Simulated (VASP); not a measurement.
A run of VASP 6.6.1 is set up as follows.

Contents of run.py:

```python
from ase.calculators.vasp import Vasp
from ase.io import read
from ase.optimize import LBFGS

atoms = read('POSCAR')
calc = Vasp(
    directory='calc',
    xc='r2scan',
    pp='PBE',
    setups='recommended',
    prec='Accurate',
    encut=520,
    ediff=1e-07,
    ismear=0,
    sigma=0.05,
    lreal=False,
    lasph=True,
    nelm=80,
    algo='Normal',
    isif=2,
    lwave=True,
    lcharg=False,
    lmixtau=True,
    kpts=[7, 7, 7],
    gamma=True,
)
atoms.calc = calc
opt = LBFGS(atoms, trajectory='relax.traj')
converged = opt.run(fmax=0.01, steps=40)
print('converged:', converged)

print('energy (eV):', atoms.get_potential_energy())
print('free energy (eV):', atoms.get_potential_energy(force_consistent=True))
print('forces (eV/A):')
print(atoms.get_forces())
print('stress (eV/A^3, Voigt):', atoms.get_stress())
print('Fermi level (eV):', calc.get_fermi_level())
print('cell (A, degrees):', atoms.cell.cellpar())
print('volume (A^3):', atoms.get_volume())
print('scaled positions:')
print(atoms.get_scaled_positions())
```

The input POSCAR:

```
CuO
1.0
    0.0000000000      2.3272527300      2.3272527300
    2.3272527300      0.0000000000      2.3272527300
    2.3272527300      2.3272527300      0.0000000000
Cu O
1 1
Direct
    0.0184030000      0.0290620000     -0.0038960000
    0.2485240000      0.2111150000      0.2679690000
```

Potentials or basis: VASP PAW PBE potentials, release 64 (Cu, O).

Command:

```sh
$ python run.py
```

**Question.** Predict the energy gained by relaxing.

**Answer.** 42.6 meV/atom.

**Question.** What does it give for the band gap on the k mesh?

**Answer.** None (metal or under the smearing width).

Step by step:
```csv
step,energy change (eV),largest force (eV/Å),pressure (GPa)
1,0.0000,0.9770,-11.45
2,-0.0237,0.7319,-12.19
3,-0.0621,0.3012,-13.61
4,-0.0691,0.2197,-13.89
5,-0.0719,0.2011,-14.05
6,-0.0740,0.2019,-14.16
7,-0.0795,0.2116,-14.42
8,-0.0817,0.1666,-14.48
9,-0.0847,0.0604,-14.55
10,-0.0848,0.0510,-14.55
11,-0.0849,0.0422,-14.57
12,-0.0852,0.0101,-14.56
13,-0.0852,0.0015,-14.55
```

Caveat: the PAW data sets were made with another functional, which shifts forces and pressure a little; an odd number of electrons without spin polarisation forces a metal; a magnetic or distorted state may lie lower; the run has no spin polarisation; semilocal functionals often make such compounds metallic where correlation or magnetic order opens a gap, which also shifts bond lengths.

Run time: the r2SCAN relaxation behind this (2 atoms in its input) took 13 min of wall time on one MPI rank of Intel Xeon Platinum 8488C (Sapphire Rapids). The host was shared with other jobs.
